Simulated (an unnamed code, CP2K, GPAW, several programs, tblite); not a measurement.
Many methods on one cell: AgTlS₂ (ordering on zincblende)

AgTlS₂ as one 4-atom ordering (R3m) on the zincblende lattice, relaxed with r2SCAN in the unnamed code, was computed with several methods. Space group R3m (No. 160), trigonal; a = 4.198 Å, c = 20.342 Å in the conventional setting, 25.87 Å³ an atom. Ag has 4 S at 2.49–2.63 Å; Tl has 4 S at 2.49–2.66 Å; S has 1 Tl at 2.49 Å and 3 Ag at 2.49 Å; S has 1 Ag at 2.63 Å and 3 Tl at 2.66 Å. Note: simulated data, non-magnetic, for a generated structure that need not be the stable one.

```cif
data_structure
_symmetry_space_group_name_H-M 'R3m:H'
_symmetry_Int_Tables_number 160
_cell_length_a 4.1978
_cell_length_b 4.1978
_cell_length_c 20.3419
_cell_angle_alpha 90.000
_cell_angle_beta 90.000
_cell_angle_gamma 120.000
_cell_volume 310.43
loop_
_atom_site_label
_atom_site_type_symbol
_atom_site_symmetry_multiplicity
_atom_site_Wyckoff_symbol
_atom_site_fract_x
_atom_site_fract_y
_atom_site_fract_z
_atom_site_occupancy
Ag1 Ag 3 a 0.00000 0.00000 0.00834 1
Tl1 Tl 3 a 0.33333 0.66667 0.15897 1
S1 S 3 a 0.33333 0.66667 0.03676 1
S2 S 3 a 0.66667 0.33333 0.21259 1
```

Gaps and times are for a single point on this cell; volume and bulk modulus come from each method's own relaxation or energy curve at fixed shape, which is too stiff where a cell has free coordinates or axes. Times are rough, from shared hosts (Arm Neoverse V2), and each method has its own mesh and cell size. A double dagger marks a value from a curve with shape and coordinates held. GFN1-xTB (tblite), GFN2-xTB (tblite) treat a cluster of cells at its zone centre, which samples few k points: where these miss a band edge, the gap comes out too large for that reason alone. Gaps from k meshes are read at a limited set of points (mesh, symmetry points, PBE's band edges), so each method's own least gap may be somewhat smaller. xTB and the PM methods were fitted mostly to molecules, and can miss a solid's gap by electronvolts. Minimal bases can be far off for gaps. d marks a direct gap, i an indirect one (no mark: not told apart), a dash a value that wasn't computed or didn't pass its checks.

```
                              method              kind      gap (eV)  own volume (Å³/atom)  bulk modulus (GPa)  atoms computed  processor time
light PBE (260 eV and a coarse mesh)  light plane-wave  overlap 0.25                     –                   –               4           2.5 s
                   GFN1-xTB (tblite)     tight binding             0                26.23‡                 60‡             108               –
                                 PBE         semilocal  overlap 0.26                 26.62                 47‡               4            16 s
                   GFN2-xTB (tblite)     tight binding             0                     –                   –             108               –
                      PBE/SZV (CP2K)       small basis  overlap 0.32                27.01‡                 63‡               4               –
              PBE/single zeta (GPAW)       small basis  overlap 0.32                     –                   –               4               –
                              r2SCAN         semilocal  overlap 0.27                 25.87                 54‡               4            46 s
                     PBE/DZVP (CP2K)       small basis  overlap 0.26                27.10‡                 45‡               4               –
```

Volumes against r2SCAN's: PBE +2.9 %.

Runs without a result: PM7 (MOPAC) (single point).

With PBE and r2SCAN the bands overlap or touch, or nearly. Semilocal functionals can close a real gap, so this doesn't show a metal; small gaps of other methods may in turn close between the points read or with spin-orbit coupling, and the solid may be a semimetal.

Spin-orbit coupling is left out; in compounds of Pb, Bi, Tl or Hg it can lower a gap by up to about 1 eV, split its edges or invert the bands.
